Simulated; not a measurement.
# A plane-wave run on Ba$_{2}$LaNbO$_{6}$

The input, for the program (plane waves, PAW):

```yaml
crystal:
  lattice:
    - [0.0, 4.257517, 4.257517]
    - [4.257517, 0.0, 4.257517]
    - [4.257517, 4.257517, 0.0]
  atoms:
    - { symbol: La, position: [0.0, 0.0, 0.0] }
    - { symbol: O, position: [0.7335, 0.2665, 0.2665] }
    - { symbol: O, position: [0.2665, 0.7335, 0.2665] }
    - { symbol: O, position: [0.2665, 0.7335, 0.7335] }
    - { symbol: O, position: [0.7335, 0.2665, 0.7335] }
    - { symbol: O, position: [0.2665, 0.2665, 0.7335] }
    - { symbol: O, position: [0.7335, 0.7335, 0.2665] }
    - { symbol: Ba, position: [0.25, 0.25, 0.25] }
    - { symbol: Ba, position: [0.75, 0.75, 0.75] }
    - { symbol: Nb, position: [0.5, 0.5, 0.5] }
  symmetry: { tolerance: 0.0003 }
kpoints:
  mp_grid: { grid: [5, 5, 5], shift: [0, 0, 0] }
  band_path:
    path:
      - [0.0, 0.0, 0.0]
      - [0.5, 0.0, 0.5]
      - [0.625, 0.25, 0.625]
      - [0.375, 0.375, 0.75]
      - [0.0, 0.0, 0.0]
      - [0.5, 0.5, 0.5]
      - [0.5, 0.25, 0.75]
      - [0.5, 0.0, 0.5]
    npoints: 8
magnetization:
  spin_polarized: false
scf:
  occupations: { method: fermi_dirac }
  lower_state_search: "off"
  max_iter: 200
hamiltonian:
  pseudopotentials: { kind: paw }
  xc: pbe
basis:
  ecutwfc: 420
  fft_grid_basis: typed
output:
  forces: true
  stress: true
  eigenvalues: true
  bader: true
  populations: true
  elf: true
  write_potential: true
  volumetric_format: npy
  dos:
    e_range: [-12, 8]
    de: 0.05
    projected: { site_lists: { Ba: [Ba], La: [La], Nb: [Nb], O: [O] } }
checkpoint:
  read: saved_state
```

The saved state is an earlier solution for the same cell, perhaps on another mesh. 

Output (shortened):

```
La: projections on atomic orbitals take those of the free atom [Kr 4d10] 4f0 5s2 5p6 5d1 6s2, of charge +0.00 (hamiltonian.pseudopotentials.projection_atoms); the dataset's partial waves leave at most 1.9e-5 of an orbital's norm unspanned inside its sphere
Pseudopotentials: kind: paw
Pseudopotential: La, paw, valence charge 11, recommended cutoff 420 eV (normal), La.paw
Pseudopotential: O, paw, valence charge 6, recommended cutoff 420 eV (normal), O.paw
Pseudopotential: Ba, paw, valence charge 10, recommended cutoff 420 eV (normal), Ba.paw
Pseudopotential: Nb, paw, valence charge 13, recommended cutoff 420 eV (normal), Nb.paw
Functional definition: PBE
  exchange = pbe_x(kappa = kappa, mu = beta*pi^2/3)
  correlation = pbe_c(beta = beta)
Crystal: 10 atoms, lattice volume = 154.347 Å³
Basis set: ecut = 420 eV, 2975 PW (Γ), exchange–correlation on 90×90×90 points (8 copies of the dense FFT grid, shifted against one another)
Bands: 50, of which v1, the nominal top of the filled ones, is band 40 counted from 1 (39 counted from 0)
Symmetry: 48 space group operations
Space group: Fm-3m (ITA 225), of the structure as read, at distance tolerance 1.6e-3 Å
k-points: 10 of 125
Initial density: read from a saved state, or passed on in memory by an earlier SCF of this step, an earlier step, the calling program or the single point that the run made first
Functional: x = pbe(κ = 0.804, μ = 0.2195), c = pbe(β = 0.0667)
Free energy (F): -26120.6778 eV
Harris-Foulkes:  -26120.6778 eV  (|F-HF|=9.73e-8)
Internal energy: -26120.6778 eV  (E = F + TS)
E sigma→0 (E₀):  -26120.6778 eV
Entropy (-TS):    0.0000 eV (-0.000 meV/atom)
Fermi energy:    11.5874 eV
--- Forces (eV/Å), atoms counted from 1 ---
  atom   1  La     0.0000     0.0000     0.0000
  atom   2  O      0.9398     0.0000     0.0000
  atom   3  O      0.0000     0.9398     0.0000
  atom   4  O     -0.9398     0.0000     0.0000
  atom   5  O      0.0000    -0.9398     0.0000
  atom   6  O      0.0000     0.0000     0.9398
  atom   7  O      0.0000     0.0000    -0.9398
  atom   8  Ba     0.0000     0.0000     0.0000
  atom   9  Ba     0.0000     0.0000     0.0000
  atom  10  Nb     0.0000     0.0000     0.0000
--- Stress (GPa, compression-positive) ---
       10.8161       0.0000       0.0000
        0.0000      10.8161       0.0000
        0.0000       0.0000      10.8161
  P = ⅓ Tr σ = 10.8161 GPa (108.161 kbar)
--- Löwdin populations: 10 sites ---
  site symbol       q [e]
     0     La     10.6708
     1      O      6.7809
     2      O      6.7809
     3      O      6.7809
     4      O      6.7809
     5      O      6.7809
     6      O      6.7809
     7     Ba      8.1492
     8     Ba      8.1492
     9     Nb     11.6503
  spilling = 0.0087 (of n_electrons = 80.0000)
--- Bader charges: 10 sites ---
  site symbol  charge [e]  shift [e]
     0     La      1.9980     0.0002
     1      O     -1.3061     0.0005
     2      O     -1.3061     0.0005
     3      O     -1.3061     0.0005
     4      O     -1.3061     0.0005
     5      O     -1.3061     0.0005
     6      O     -1.3061     0.0005
     7     Ba      1.5463     0.0000
     8     Ba      1.5463     0.0000
     9     Nb      2.7463     0.0034
```

Total energies depend on the potentials used, so only differences within one code and one set of settings carry meaning.

Origin: a known structure type with other elements, at an estimated volume, so it need not be a known compound. Caveats: f levels without a U or exact exchange are poorly placed.

The run behind this (10 atoms in its input) took 87 s (wall time) on one thread (processor not recorded). The program was a development build.
